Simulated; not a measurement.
## GdS (rocksalt structure, lowered slightly to R-3m when read at 0.01 Å)

Computed with an electronic-structure code (plane waves, PAW, 420 eV cutoff): PBE, scalar-relativistic, collinear spin, 10×10×5 k-mesh, Gaussian smearing of 0.05 eV. The datasets are the program's generated set soft_2.

```xyz
4
Lattice="0.0000 2.8004 2.8004 2.8004 0.0000 2.8004 5.6165 5.6165 -0.0157" Properties=species:S:1:pos:R:3 pbc="T T T"
Gd    2.8043    2.8043    2.7964
S     0.0000    0.0000    0.0000
Gd    5.6125    5.6125    2.7886
S     2.8082    2.8082   -0.0079
```

The cell was built from a prototype; rock salt is the usual structure of such lanthanide and actinide compounds.

Magnetic state: antiferromagnetic, site spin moments Gd 6.84, -6.84 μB.

The cell is relaxed to zero pressure at this level.

The cell has space group R-3m (read at 0.01 Å). In it the stress is 0.00, 0.00, 0.00, 0.03, 0.03, -0.03 GPa and the largest force component 0.000 eV/Å. Each change below starts from this cell, without further relaxation. Stress is in GPa, positive in compression, in the order xx, yy, zz, yz, xz, xy; energies are counted from the cell above and are free energies with the smearing's entropy, which match forces and stress in a metal.

**Question.** What happens when atom 1 (Gd) is moved by 0.08 Å along x?

**Answer.** The energy changes by 20.7 meV per cell, and the force on it along the shift is -0.522 eV/Å (−F/u = 6.53 eV/Å²). Stress: 0.40, -0.02, -0.02, 0.02, 0.01, -0.01.
```
atom  Fx (eV/Å)      Fy      Fz
 Gd1     -0.522   0.006  -0.006
  S2      0.235   0.004  -0.004
 Gd3     -0.034  -0.006   0.006
  S4      0.321  -0.004   0.004
```
In a harmonic crystal the energy would rise by −½F·u = ½ × 6.53 × 0.08² eV = 20.9 meV, which matches.

**Question.** What happens when atom 1 (Gd) is moved by 0.05 Å along x?

**Answer.** The energy changes by 8.1 meV per cell, and the force on it along the shift is -0.324 eV/Å (−F/u = 6.47 eV/Å²). Stress: 0.15, -0.01, -0.01, 0.03, 0.02, -0.02.
| atom | Fx (eV/Å) | Fy | Fz |
| --- | --- | --- | --- |
| Gd1 | -0.324 | 0.004 | -0.004 |
| S2 | 0.156 | 0.001 | -0.001 |
| Gd3 | -0.022 | -0.004 | 0.004 |
| S4 | 0.190 | -0.002 | 0.002 |
In a harmonic crystal the energy would rise by −½F·u = ½ × 6.47 × 0.05² eV = 8.1 meV, which matches.

**Question.** What stress follows from an engineering strain of 2 % in zz, atoms carried along?

**Answer.** -0.33, -0.33, -3.80, 0.03, 0.03, -0.03 GPa; the energy changes by 21.8 meV per cell.
The change of the stress over the strain gives a clamped-atom stiffness of about 190 GPa for this component, a secant value that lies under the elastic constant in tension and over it in compression, by several per cent for each per cent of strain.
In a harmonic crystal the energy would rise by V(½Cε² − σ₀ε), with σ₀ the stress of the unstrained cell, = 20.9 meV, close to the run's value; the rest has the sign of the anharmonic part, which a secant stiffness overstates.

**Question.** What stress follows from an engineering strain of -2 % in yz, atoms carried along?

**Answer.** -0.01, 0.01, 0.01, 0.67, 0.03, -0.03 GPa; the energy changes by 3.9 meV per cell.
The change of the stress over the strain gives a clamped-atom stiffness of about 32 GPa for this component.
In a harmonic crystal the energy would rise by V(½Cε² − σ₀ε), with σ₀ the stress of the unstrained cell, = 3.9 meV, which matches.

Without a U the 4f levels of Gd lie too near the Fermi level, so their share of the states there, and what hangs on it, is overstated. For elements this heavy, spin–orbit coupling would shift levels and gaps; it isn't included here. The run wasn't fully tested for a lower electronic state. Site moments are of spin, integrated over atomic spheres.

Time and hardware: 5 timed runs behind this (inputs of 4 atoms) took 48 s to 1.8 min of wall time each (median 50 s), on 2 threads of Intel Xeon Platinum 8259CL (Skylake/Cascade Lake). Launch command: `dft run input.yaml --threads 2 --pin off --max-ram 2662MiB --backend cpu --events-out ev --progress --plain --runs-dir out`. The hosts were shared with other jobs. The program was a development build.
